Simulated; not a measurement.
# Al$_{2}$GaN$_{3}$: vibrational free energy, entropy and heat capacity

Level of theory: DFT PBE, scalar-relativistic, plane waves, PAW. Plane waves to 420 eV; Γ-centred k mesh 6×6×6; fixed occupations. No spin polarisation. Phonons by linear response, acoustic sum rule imposed.

Relaxed structure:
```cif
data_structure
_symmetry_space_group_name_H-M 'P 1'
_symmetry_Int_Tables_number 1
_cell_length_a 5.4685
_cell_length_b 5.4685
_cell_length_c 5.1037
_cell_angle_alpha 90.000
_cell_angle_beta 90.000
_cell_angle_gamma 120.000
_cell_volume 132.18
loop_
_atom_site_label
_atom_site_type_symbol
_atom_site_fract_x
_atom_site_fract_y
_atom_site_fract_z
_atom_site_occupancy
Al1 Al 0.66880 0.00000 0.99726 1
Al2 Al 0.33120 0.33120 0.99726 1
Al3 Al 0.00000 0.66880 0.99726 1
Al4 Al 0.00000 0.00000 0.49864 1
Ga1 Ga 0.66667 0.33333 0.49856 1
Ga2 Ga 0.33333 0.66667 0.49856 1
N1 N 0.67553 0.00000 0.37153 1
N2 N 0.32447 0.32447 0.37153 1
N3 N 0.00000 0.67553 0.37153 1
N4 N 0.00000 0.00000 0.87381 1
N5 N 0.66667 0.33333 0.88702 1
N6 N 0.33333 0.66667 0.88702 1
```

It was reached by relaxing an invented guess, and it needn't be the stable form of this composition. The q mesh is coarse, so values between its points are rough.

Force constants from linear response on a 2×2×1 q mesh, interpolated to a fine mesh.

Phonon density of states, in bins of 20 cm⁻¹:
```
bin centre (cm⁻¹)  share of modes (%)
               10                 0.0
               30                 0.0
               50                 0.1
               70                 0.2
               90                 0.4
              110                 0.8
              130                 1.4
              150                 2.7
              170                 4.1
              190                 3.6
              210                 2.5
              230                 2.9
              250                 2.9
              270                 2.8
              290                 3.7
              310                 2.8
              330                 2.7
              350                 2.3
              370                 1.9
              390                 3.2
              410                 2.6
              430                 1.2
              450                 1.8
              470                 1.3
              490                 1.6
              510                 0.4
              530                 0.0
              550                 0.6
              570                 7.7
              590                 0.2
              610                 6.5
              630                10.6
              650                 5.0
              670                 3.2
              690                 6.0
              710                 3.9
              730                 2.2
              750                 1.5
              770                 1.2
              790                 0.9
              810                 0.5
              830                 0.0
```

Problem. How much zero-point energy does an atom carry?

Solution. 87.3 meV.

Problem. How large are the vibrational entropy and heat capacity at 300 K?

Solution. S = 1.55 k_B and C_V = 1.97 k_B per atom, 66 % of the Dulong–Petit value.

Problem. Tabulate them against temperature.

Solution.
| T (K) | F_vib (meV/atom) | S (k_B/atom) | C_V (k_B/atom) |
| --- | --- | --- | --- |
| 100 | 86.7 | 0.24 | 0.53 |
| 200 | 82.0 | 0.87 | 1.37 |
| 300 | 71.5 | 1.55 | 1.97 |
| 400 | 55.5 | 2.17 | 2.33 |
| 500 | 34.3 | 2.72 | 2.54 |
| 600 | 8.8 | 3.19 | 2.66 |
| 700 | -20.5 | 3.61 | 2.75 |
| 800 | -53.2 | 3.98 | 2.80 |
| 900 | -88.9 | 4.31 | 2.84 |
| 1000 | -127.4 | 4.61 | 2.87 |

Time and hardware: a run of the PBE phonon calculation behind this took 8.4 min of wall time on 4 threads of Intel Xeon 6975P-C (Granite Rapids), with a peak memory of 3 GiB. The command was `dft run input.yaml --threads 4 --pin off --max-ram 8192MiB --backend cpu --events-out ev --progress --plain --runs-dir out`. The host was shared with other jobs. The program was a development build.
